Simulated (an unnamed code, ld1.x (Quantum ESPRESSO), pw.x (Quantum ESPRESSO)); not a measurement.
From atom to crystal: TM potential for Sr (Z = 38)

strontium (Sr), norm-conserving Troullier–Martins (Kleinman–Bylander form), made with ld1.x (Quantum ESPRESSO) 7.5 (PBE, scalar-relativistic). Core [Kr], reference 4d0 5s2 5p0. Waves: 5s (bound): rc 3.65 bohr; 5p (bound, empty): rc 3.15 bohr; 4d (bound, empty): rc 2.55 bohr; 4f channel at 0.15 Ry: rc 3.55 bohr. Local part: all-electron potential smoothed inside 3.00 bohr (lloc = -2). Core correction: none.

Atomic tests: cutoffs needed: 6 Ry and 8 Ry (the cutoffs (Ry, on a coarse ladder) from which the occupation-weighted sum of valence levels, in a spherical-Bessel basis at the reference potential, stays within 10 and 1 mRy of its value at 400 Ry) The cutoffs count occupied waves only; the empty 4d level needs 15 Ry at the loose tolerance.; ghost test: no extra level below or beside the all-electron valence levels (s, p, d, f tested) (spherical-Bessel basis up to 400 Ry, 20 bohr box); largest excitation error: +565 meV (all-electron minus pseudo) for 4d1 5s0 5p0, out of 7 test configurations.

Crystal test: bcc Sr in pw.x 7.5, no spin, 10³ k-points, Fermi–Dirac smearing 0.01 Ry, cutoffs 35/140 Ry. The reference is all-electron LAPW (unnamed code) with the same functional, mesh and smearing; V0 and B0 come from Birch–Murnaghan fits to the pressures at five volumes. Errors are pseudo minus all-electron; Δ is the rms difference of the E(V) curves that follow from these fits, minima aligned, over ±6 % about the mean V0. Mesh and smearing are coarse, so the numbers serve the comparison and aren't converged zero-temperature values; the lattice is a test structure that the element need not adopt.

All-electron: a0 = 4.780 Å (V0 = 54.61 Å³/atom), B0 = 11.4 GPa.

**Question.** How far does the potential miss the all-electron equation of state?

**Answer.** mean pressure error (GPa): -0.63. The pressure does not cross zero within the volumes sampled, so no fit is given. This is a poor potential for the solid. The logarithmic derivative shows an extra or strongly shifted pseudo pole above the reference energy (s near 1.06 Ry).

| V (Å³/atom) | P all-electron (GPa) | P pseudo (GPa) |
| --- | --- | --- |
| 51.857 | 0.64 | -0.14 |
| 53.221 | 0.31 | -0.39 |
| 54.586 | 0.01 | -0.61 |
| 55.951 | -0.27 | -0.82 |
| 57.315 | -0.51 | -1.00 |

**Question.** At the middle volume, how do free energy and pressure move when the wave cutoff is lowered (ecutrho kept at four times it)?

**Answer.**

| cutoff (Ry) | shift of F (meV/atom) | shift of P (GPa) |
| --- | --- | --- |
| 16 | +33.2 | -0.25 |
| 21 | +4.6 | -0.05 |
| 28 | +0.3 | -0.00 |

Input at the middle volume:

```
&control
  calculation='scf', prefix='x', pseudo_dir='./', outdir='./tmp', tstress=.true., disk_io='low'
/
&system
  ibrav=0, nat=1, ntyp=1, ecutwfc=35, ecutrho=140, nbnd=8,
  occupations='smearing', smearing='fd', degauss=0.01
/
&electrons
  conv_thr=1e-09, mixing_beta=0.4, electron_maxstep=70
/
ATOMIC_SPECIES
Sr 1.0 Sr.UPF
CELL_PARAMETERS angstrom
  -2.38968373 2.38968373 2.38968373
  2.38968373 -2.38968373 2.38968373
  2.38968373 2.38968373 -2.38968373
ATOMIC_POSITIONS crystal
Sr 0.0000 0.0000 0.0000
K_POINTS automatic
10 10 10 0 0 0
```

```bash
pw.x < Sr.scf.in > Sr.scf.out
```

Lines of the output:

```
Message from routine setup:
     using ibrav=0 with symmetry is DISCOURAGED, use correct ibrav instead
     lattice parameter (alat)  =       7.8217  a.u.
     unit-cell volume          =     368.3646 (a.u.)^3
     number of electrons       =         2.00
     number of Kohn-Sham states=            8
     kinetic-energy cutoff     =      35.0000  Ry
     charge density cutoff     =     140.0000  Ry
     scf convergence threshold =      1.0E-09
     Exchange-correlation= PBE
     number of k points=    47  Fermi-Dirac smearing, width (Ry)=  0.0100
     iteration #  1     ecut=    35.00 Ry     beta= 0.40
     total energy              =      -1.33318841 Ry
     estimated scf accuracy    <       0.00085764 Ry
     iteration #  2     ecut=    35.00 Ry     beta= 0.40
     total energy              =      -1.33437636 Ry
     estimated scf accuracy    <       0.00044726 Ry
     iteration #  3     ecut=    35.00 Ry     beta= 0.40
     total energy              =      -1.33455500 Ry
     estimated scf accuracy    <       0.00001212 Ry
     iteration #  4     ecut=    35.00 Ry     beta= 0.40
     total energy              =      -1.33456675 Ry
     estimated scf accuracy    <       0.00000356 Ry
     iteration #  5     ecut=    35.00 Ry     beta= 0.40
     total energy              =      -1.33456965 Ry
     estimated scf accuracy    <       0.00000018 Ry
     iteration #  6     ecut=    35.00 Ry     beta= 0.40
     total energy              =      -1.33457001 Ry
     estimated scf accuracy    <       0.00000043 Ry
     iteration #  7     ecut=    35.00 Ry     beta= 0.40
     total energy              =      -1.33457004 Ry
     estimated scf accuracy    <          8.7E-09 Ry
     iteration #  8     ecut=    35.00 Ry     beta= 0.40
     the Fermi energy is     1.6847 ev
!    total energy              =      -1.33457004 Ry
     estimated scf accuracy    <          4.2E-10 Ry
     smearing contrib. (-TS)   =      -0.00621824 Ry
     The total energy is F=E-TS. E is the sum of the following terms:
     one-electron contribution =       0.93971824 Ry
     hartree contribution      =       0.00148578 Ry
     xc contribution           =      -0.65779485 Ry
     ewald contribution        =      -1.61176096 Ry
     convergence has been achieved in   8 iterations
          total   stress  (Ry/bohr**3)                   (kbar)     P=       -6.15
```

The run at the middle volume (47 k-points, 8 iterations) took about 6.9 s on one core of a shared host (Neoverse-V1, 32 threads, 247 GiB, load 8).
